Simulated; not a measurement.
The elements of this relaxed trial crystal are hidden behind letters.

```
lattice vectors (Å)
   3.5880    0.0000    0.0000
   0.0000    3.5880    0.0000
   0.0000    0.0000    4.4882
fractional positions
X 0.5000 0.0000 0.0000
X 0.0000 0.5000 0.0000
Z 0.0000 0.0000 0.5000
```

The calculation used DFT PBE, scalar-relativistic, plane waves, PAW. Settings of the last relaxation (6-atom cell): 420 eV, 10×10×10 k points, Gaussian smearing of 0.10 eV, no spin polarisation.

```
Space group                                 : P4/mmm (No. 123)
Conventional cell                           : a = 3.588 Å, c = 4.488 Å
Volume per atom                             : 19.26 Å³
Density                                     : 3.88 g/cm³
Energy over the elements                    : +0.38 eV/atom
Gap on the 10×10×10 mesh of the 6-atom cell : 0 eV (a metal)
```

Energies are uncorrected and count from the elements' standard states at the same level.

Question: X is a p-block element of period 3 and Z is a p-block element of period 4. Which elements are they?

Answer: X = Si, Z = Se, so the formula is Si2Se. Density times volume gives a mean mass of 3.88 × 19.26/1.6605 = 45.0 u per atom, and this set has 45.0 u. Among the elements that the hints allow, noble gases aside, only these give it. Around Si lie 4 Si at 2.54 Å and 4 Se at 2.87 Å; around Se lie 8 Si at 2.87 Å and 4 Se at 3.59 Å.

A structure relaxed within its symmetry needn't be a true minimum. Another cell of Si2Se relaxed alike, in C2/m, lies 0.33 eV/atom lower, so this cell isn't the stable form at this level.

Wall times with 6 atoms in the input, where recorded: PBE single point, 1.5 s; PBE cell relaxation (3 runs), 10 s to 5.9 min each. They ran on one thread of Intel Xeon 6975P-C (Granite Rapids). Launch command: `dft run input.yaml --threads 1 --pin off --max-ram 2560MiB --backend cpu --events-out ev --progress --plain --runs-dir out`. Each time covers all that its run computed. The hosts were shared, so the times are rough. The program was a development build.
